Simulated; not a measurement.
Structure relaxation of CaHg

Computed with DFT PBE, scalar-relativistic, plane waves, PAW. Cutoff 420 eV, Γ-centred k mesh, Gaussian smearing, no spin polarisation in the final step.

The start puts CaHg on the tungsten carbide structure type (P-6m2, No. 187), with Ca in place of W, Hg in place of C, at a guessed volume.

```
Ca Hg
1.0
     3.90648    0.00000    0.00000
    -1.95324    3.38311    0.00000
     0.00000    0.00000    3.81018
Ca Hg
1 1
Direct
  0.00000 0.00000 0.00000
  0.66667 0.33333 0.50000
```

Cell and atoms relax at zero pressure; the relaxation can't lower the symmetry of the start. After a coarse first stage the cell is made exact in the group found at 0.06 Å.

The zero of energy is the elements' standard structures at the same level; no fitted shifts are applied.

Q: Which crystal results?

A: It keeps P-6m2 (No. 187). The result has the tungsten carbide structure. Conventional cell: a = 4.092 Å, c = 4.281 Å. Ca is coordinated by 6 Hg at 3.19 Å; around Hg lie 6 Ca at 3.19 Å.

```xyz
2
Lattice="4.0921 0.0000 0.0000 -2.0461 3.5439 0.0000 0.0000 0.0000 4.2806" Properties=species:S:1:pos:R:3 pbc="T T T"
Ca    0.0000    0.0000    0.0000
Hg    2.0461    1.1813    2.1403
```

Q: What are its volume, energy, density and gap?

A: The volume per atom is 31.04 Å³, the density is 6.44 g/cm³ and the energy over the elements is -0.42 eV/atom. The gap on the 18×18×12 mesh is 0 eV (a metal).

The final run used a 18×18×12 mesh on its 2-atom cell and 0.10 eV smearing. The k mesh leaves about 4 meV/atom of noise in metals. Spin–orbit coupling is left out. A structure relaxed within its symmetry needn't be a true minimum.

Cost: 3 runs of about 2.3 core-minutes in all, on Intel Xeon Platinum 8488C (Sapphire Rapids) (shared hosts).